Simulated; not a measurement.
Input

```yaml
crystal:
  lattice:
    - [2.972335214, 0.0, 0.0]
    - [0.0, 2.972335214, 0.0]
    - [0.0, 0.0, 2.972335214]
  atoms:
    - { symbol: Sc, position: [0.0, 0.0, 0.0], spin: 0.674 }
hamiltonian:
  xc: r2scan
  pseudopotentials:
    kind: paw
    paw:
      Sc: "pseudopotentials/Sc.paw"
basis:
  ecutwfc: 500
  fft_grid_basis: typed
kpoints:
  mp_grid: { grid: [17, 17, 17], shift: [0, 0, 0] }
magnetization:
  spin_polarized: true
scf:
  occupations: { method: fermi_dirac, width: 0.05 }
```

Terminal output

```
Engine: dft, aarch64-unknown-linux-gnu
Pseudopotentials: kind: paw
Pseudopotential: Sc, paw, valence charge 11, recommended cutoff 500 eV (meta_gga) 
Functional definition: r2SCAN
  parameter k0 = 0.174
  parameter k1 = 0.065
  parameter a1 = 4.9479
  exchange = r2scan_x(k0 = k0, k1 = k1, a1 = a1)
  correlation = r2scan_c
Crystal: 1 atoms, lattice volume = 26.260 Å³
Basis set: ecut = 500 eV, 691 PW (Γ), exchange–correlation on 96×96×96 points (64 copies of the dense FFT grid, shifted against one another)
Bands: 10, of which v1, the nominal top of the filled ones, is band 6 counted from 1 (5 counted from 0)
Symmetry: 48 space group operations
Space group: Pm-3m (ITA 221), of the structure as read, at distance tolerance 3.0e-5 Å
Magnetic group: BNS 221.92 (UNI 1594), of the structure as read, at distance tolerance 3.0e-5 Å
k-points: 165 of 4913
Non-local potential: Sc, projectors of the file, l = 0: 3, l = 1: 2, l = 2: 3, l = 3: 1
PAW form: soft (Blöchl's): semilocal exchange-correlation on the pseudo side does not see the compensation charge
PAW frozen core: Sc, regenerated for the run's functional (the file was generated under x = pbe(κ = 0.804, μ = 0.2195149727645171), c = pbe(β = 0.06672455060314922))
PAW one-centre angular grid: Sc, 590 points (default); XC on 160 Gauss nodes
Initial density: superposition of atomic densities (chi_scale 0.1, normalization cell)
Starting moments: Σ|m| = 0.674 μB on 1 of 1 site
Initial wavefunctions: pseudopotential atomic-orbital guess
Functional: x = r2scan, c = r2scan; τ floored in thin density (d = 2e-4 eV/Å³)
iter 1 solved again at ethr=1.60e-3 eV; its pass at ethr=3.10e-3 eV (dr2=1.76e-1 eV) is discarded
SCF iter   1: F=—  HF=-2139.741848 eV  |F-HF|=—  |Δ(HF+E_count)|=         —  Δρ=1.95e-2 (↑1.95e-2 ↓8.09e-3)  dr2=2.11e-1  dr2_τ=1.34e-3  dr2_m=2.12e-2  M=0.665 μB ∫|m|=0.665 μB  β_m=1.00  ethr=1.60e-3  ⟨swp⟩=2.0  Hψ=25016  notcnv=0
Mixer restart at iter 1: flushing history
SCF iter   2: F=—  HF=-2139.811361 eV  |F-HF|=—  |Δ(HF+E_count)|=         —  Δρ=8.93e-3 (↑6.78e-3 ↓8.93e-3)  dr2=7.61e-2  dr2_τ=3.14e-4  dr2_m=3.67e-3  M=0.757 μB ∫|m|=0.761 μB  β_m=1.00  ethr=1.60e-3  ⟨swp⟩=2.3  Hψ=5562  notcnv=0
Mixer restart at iter 2: flushing history
SCF iter   3: F=—  HF=-2139.813755 eV  |F-HF|=—  |Δ(HF+E_count)|=   2.39e-3  Δρ=5.57e-3 (↑5.57e-3 ↓5.18e-3)  dr2=1.19e-2  dr2_τ=3.62e-4  dr2_m=3.59e-3  M=0.867 μB ∫|m|=0.872 μB  β_m=1.00  ethr=6.92e-4  ⟨swp⟩=2.3  Hψ=5858  notcnv=0  defer=1  κ⁻¹=1.0e0(r=1)
SCF iter   4: F=—  HF=-2139.844541 eV  |F-HF|=—  |Δ(HF+E_count)|=   3.08e-2  Δρ=3.16e-3 (↑3.16e-3 ↓2.46e-3)  dr2=3.46e-3  dr2_τ=7.56e-5  dr2_m=9.05e-5  M=0.915 μB ∫|m|=0.921 μB  β_m=1.00  ethr=1.09e-4  ⟨swp⟩=2.9  Hψ=6769  notcnv=0  defer=1  κ⁻¹=7.7e-2(r=2)
SCF iter   5: F=—  HF=-2139.861326 eV  |F-HF|=—  |Δ(HF+E_count)|=   1.68e-2  Δρ=2.18e-3 (↑2.18e-3 ↓1.66e-3)  dr2=1.50e-3  dr2_τ=3.08e-5  dr2_m=4.22e-5  M=0.920 μB ∫|m|=0.926 μB  β_m=1.00  ethr=3.15e-5  ⟨swp⟩=2.1  Hψ=5442  notcnv=0  defer=2  κ⁻¹=1.1e-2(r=3)
SCF iter   6: F=—  HF=-2139.874161 eV  |F-HF|=—  |Δ(HF+E_count)|=   1.28e-2  Δρ=6.66e-4 (↑6.11e-4 ↓6.66e-4)  dr2=1.44e-4  dr2_τ=2.94e-6  dr2_m=1.17e-5  M=0.929 μB ∫|m|=0.934 μB  β_m=1.00  ethr=1.36e-5  ⟨swp⟩=2.5  Hψ=6466  notcnv=0  defer=2  κ⁻¹=4.1e-4(r=4)
SCF iter   7: F=—  HF=-2139.874766 eV  |F-HF|=—  |Δ(HF+E_count)|=   6.05e-4  Δρ=2.32e-4 (↑2.32e-4 ↓1.48e-4)  dr2=1.24e-5  dr2_τ=5.20e-7  dr2_m=1.82e-6  M=0.931 μB ∫|m|=0.936 μB  β_m=1.00  ethr=1.31e-6  ⟨swp⟩=2.1  Hψ=4541  notcnv=0  defer=2  κ⁻¹=6.5e-5(r=5)
SCF iter   8: F=—  HF=-2139.874781 eV  |F-HF|=—  |Δ(HF+E_count)|=   1.49e-5  Δρ=4.54e-5 (↑4.54e-5 ↓3.09e-5)  dr2=7.92e-7  dr2_τ=1.27e-8  dr2_m=1.46e-7  M=0.931 μB ∫|m|=0.937 μB  β_m=1.00  ethr=1.13e-7  ⟨swp⟩=2.5  Hψ=5037  notcnv=0  defer=2  κ⁻¹=9.4e-6(r=6)
SCF iter   9: F=—  HF=-2139.874782 eV  |F-HF|=—  |Δ(HF+E_count)|=   1.08e-6  Δρ=2.40e-5 (↑2.40e-5 ↓2.23e-5)  dr2=8.59e-8  dr2_τ=8.87e-9  dr2_m=7.24e-8  M=0.931 μB ∫|m|=0.937 μB  β_m=1.00  ethr=7.20e-9  ⟨swp⟩=2.0  Hψ=5036  notcnv=0  defer=2  κ⁻¹=1.8e-6(r=7)
SCF iter  10: F=—  HF=-2139.874783 eV  |F-HF|=—  |Δ(HF+E_count)|=   6.36e-7  Δρ=1.11e-5 (↑1.11e-5 ↓1.01e-5)  dr2=3.46e-8  dr2_τ=1.97e-9  dr2_m=1.12e-9  M=0.931 μB ∫|m|=0.937 μB  β_m=1.00  ethr=7.80e-10  ⟨swp⟩=2.0  Hψ=5032  notcnv=0  defer=2  κ⁻¹=2.1e-7(r=8)
SCF iter  11: F=—  HF=-2139.874783 eV  |F-HF|=—  |Δ(HF+E_count)|=   3.54e-7  Δρ=8.47e-6 (↑8.47e-6 ↓8.01e-6)  dr2=6.54e-9  dr2_τ=8.41e-10  dr2_m=1.34e-8  M=0.932 μB ∫|m|=0.937 μB  β_m=1.00  ethr=3.14e-10  ⟨swp⟩=2.0  Hψ=5202  notcnv=0  defer=2  κ⁻¹=2.4e-7(r=8)
SCF iter  12: F=—  HF=-2139.874783 eV  |F-HF|=—  |Δ(HF+E_count)|=   7.04e-8  Δρ=1.27e-6 (↑1.27e-6 ↓1.12e-6)  dr2=5.17e-10  dr2_τ=1.20e-11  dr2_m=1.45e-10  M=0.931 μB ∫|m|=0.937 μB  β_m=1.00  ethr=5.95e-11  ⟨swp⟩=2.0  Hψ=5217  notcnv=0  defer=2  κ⁻¹=1.9e-7(r=8)
SCF iter  13: F=-2139.874783 eV  HF=-2139.874783 eV  |F-HF|=2.22e-10  |Δ(HF+E_count)|=   2.05e-9  Δρ=6.56e-7 (↑6.56e-7 ↓4.11e-7)  dr2=1.30e-10  dr2_τ=4.59e-12  dr2_m=2.20e-11  M=0.931 μB ∫|m|=0.937 μB  ethr=4.70e-12  ⟨swp⟩=1.0  Hψ=9503  notcnv=0
SCF 1 converged in 13 iterations: F = -2139.874783 eV  dr2 = 1.30e-10
this state was not tested for a lower state beside it, because the mixer in use, unlike msr1, does not test its closes by its own steps (another_mixer; see scf.mixing.algorithm and scf.lower_state_search)
SCF converged after 13 iterations
Magnetization: 0.9315 μB (5.9657 up, 5.0343 down)
Absolute magnetization: 0.9367 μB (∫|ρ↑−ρ↓|, with the PAW one-centre terms)
Spin contamination: 0.0042 ħ² per cell (⟨S²⟩ above its minimum at these occupations)
Per-site moments (μB) at R_I (Å): [(0.670429347096119, 1.226088275775)]
Free energy (F): -2139.874783 eV
Harris-Foulkes:  -2139.874783 eV  (|F-HF|=2.22e-10)
Internal energy: -2139.865976 eV  (E = F + TS)
E sigma→0 (E₀):  -2139.870380 eV
Entropy (-TS):   -0.008807 eV (-8.807 meV/atom)
Fermi energy:    8.604912 eV
--- Per-component energies (eV) ---
  E_band       = -187.528498
  E_kinetic    = 261.248277
  E_local      = -899.289483  (includes V_loc(G=0)·N_el)
  E_nonlocal   = 84.219295
  E_hartree    = 310.574504
  E_xc         = -99.808124
  E_vxc        = -141.321734  (∫ρ·V_xc dr)
  E_paw        = -964.972381  (= ΣΔE_a)
  E_vpaw       = -123.042766  (= ΣTr[D̂ρ^β])
  E_aug_tail   = 0.000005  (compensation charges beyond the density's cutoff)
  E_vtau       = 9.509052  (kinetic-family band-sum trace: ∫τ·v_τ [+ j·A + Jᵃ·Aᵃ] dr)
  E_ewald      = -831.599578
  E_core_change = -0.238492  (= ΣΔE_core)
  E_smearing   = -0.008807  (= −TS)
  E_closure    = 0.000000  (closes the sum)
  Σ components = -2139.874783   (vs F -2139.874783, Δ=0.00e0)
```

Time and hardware: a run of the calculation behind this took 14 s of wall time on 2 threads of Arm Neoverse N1, with a peak memory of 0.41 GiB. Launch command: `dft run input.yaml --threads 2 --pin off --max-ram 6144MiB --backend cpu --events-out ev --progress --plain --runs-dir out`. The host was shared, so the time is rough. The program was a development build.
